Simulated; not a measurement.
**SnS (rocksalt type): a single-point run**

Aim: a sound single-point run of SnS (rocksalt type). The structure is shown as the input types it.

Computed with an electronic-structure code (DFT, PBE, PAW with the program's default frozen-core files, scalar-relativistic, unless a step's input says otherwise).

## Step 1: The system as given

Symmetry: Fm-3m, No. 225, cubic system. Conventional cell: a = 10.261 Å, b = 10.261 Å, c = 10.261 Å, α = 90.00°, β = 90.00°, γ = 90.00°.

Structure file:

```
CELL_PARAMETERS angstrom
0.00000 5.13051 5.13051
5.13051 0.00000 5.13051
5.13051 5.13051 0.00000
ATOMIC_POSITIONS crystal
Sn 0.00000 0.00000 0.00000
S 0.50000 0.50000 0.50000
```

## Step 2: The calculation

File input.yaml:

```yaml
crystal:
  lattice:
    - [0.0, 5.1305056, 5.1305056]
    - [5.1305056, 0.0, 5.1305056]
    - [5.1305056, 5.1305056, 0.0]
  atoms:
    - { symbol: Sn, position: [0.0, 0.0, 0.0] }
    - { symbol: S, position: [0.5, 0.5, 0.5] }
kpoints:
  mp_grid: { grid: [13, 13, 13] }
scf:
  occupations: { method: fermi_dirac, width: 0.08 }
  max_iter: 75
hamiltonian:
  xc: pbe
  pseudopotentials: { kind: paw }
output:
  forces: true
  stress: true
  eigenvalues: true
  populations: true
```

On the command line:

```console
$ dft run input.yaml --threads 1 --pin off --max-ram 2048MiB --backend cpu --events-out ev --progress --plain --runs-dir out
```

What happens when this is run?

This run ends as converged. Convergence says nothing about whether the input makes sense.

All or some distances are much too long for bonding. The shortest distance in the input is 5.13 Å, between atoms 1 (Sn) and 2 (S).

The cure: start from sensible bond lengths.

Of two timed runs behind this (inputs of 2 atoms), the shorter needed 3.7 s of wall time and the longer 34 s, on one thread of Arm Neoverse V2. The hosts were shared with other jobs. The program was a development build.
